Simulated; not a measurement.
Energy, volume and coordination in Ge₂Sb₂O

These are results of DFT PBE, scalar-relativistic, plane waves, PAW, not measurements. Settings: cutoff 420 eV, Γ-centred meshes spaced at most about 0.3 Å⁻¹, and about 0.25 Å⁻¹ or finer for metals (2π included), Gaussian smearing. No spin polarisation.

All energies are static (0 K, no zero-point motion). Rows are sorted by volume; energies count from the lowest form computed. Coordination counts Ge or Sb atoms around O (for each partner element, those within 1.25 times its shortest distance or 1.15 times the sum of covalent radii, where it is the nearest in units of that sum or under 1.3; the shortest distance is added where it is long for a bond). The table shows 5 of 13 forms computed.

```tsv
row	form	source	atoms	coordination	V (Å³/atom)	gap on mesh (eV)	ΔE (meV/atom)
1	P-3m1	invented	5	O 6 from 2.6 Å	20.5	0	280
2	P4/mmm	invented	5	O 4	21.3	0	0
3	I4/mmm	invented	5	O 4	22.9	0	287
4	P6/mmm	invented	5	O 6 from 2.8 Å	23.3	0	509
5	I4/mmm	invented	5	O 2	23.7	0	?
```

The cell of row 5:

```cif
data_structure
_symmetry_space_group_name_H-M 'I4/mmm'
_symmetry_Int_Tables_number 139
_cell_length_a 5.7699
_cell_length_b 5.7699
_cell_length_c 7.1082
_cell_angle_alpha 90.000
_cell_angle_beta 90.000
_cell_angle_gamma 90.000
_cell_volume 236.64
loop_
_atom_site_label
_atom_site_type_symbol
_atom_site_symmetry_multiplicity
_atom_site_Wyckoff_symbol
_atom_site_fract_x
_atom_site_fract_y
_atom_site_fract_z
_atom_site_occupancy
Ge1 Ge 4 d 0.00000 0.50000 0.25000 1
Sb1 Sb 4 e 0.00000 0.00000 0.71985 1
O1 O 2 a 0.00000 0.00000 0.00000 1
```

**Question.** How far above the lowest form does the open row lie?

**Answer.** 244 meV/atom, which puts it above row 2 and below row 1. Counting Ge or Sb atoms around O, row 5 has O 2 and the lowest form (row 2) has O 4. The lowest form (row 2) holds Sb–Sb nets (shortest 3.03 Å); in row 5 the shortest Sb–Sb distance is 3.13 Å, near bonding range too.

An observed structure of this formula, if there is one, may be missing.

These runs have no spin–orbit coupling, which can matter for Sb. The zero gap of I4/mmm at 23.7 Å³/atom, P-3m1, I4/mmm at 22.9 Å³/atom may come from the functional, which often closes small gaps. Cells relaxed within their symmetry can be saddle points. Some candidate types were left out of the draw beforehand, so a known form may be missing.
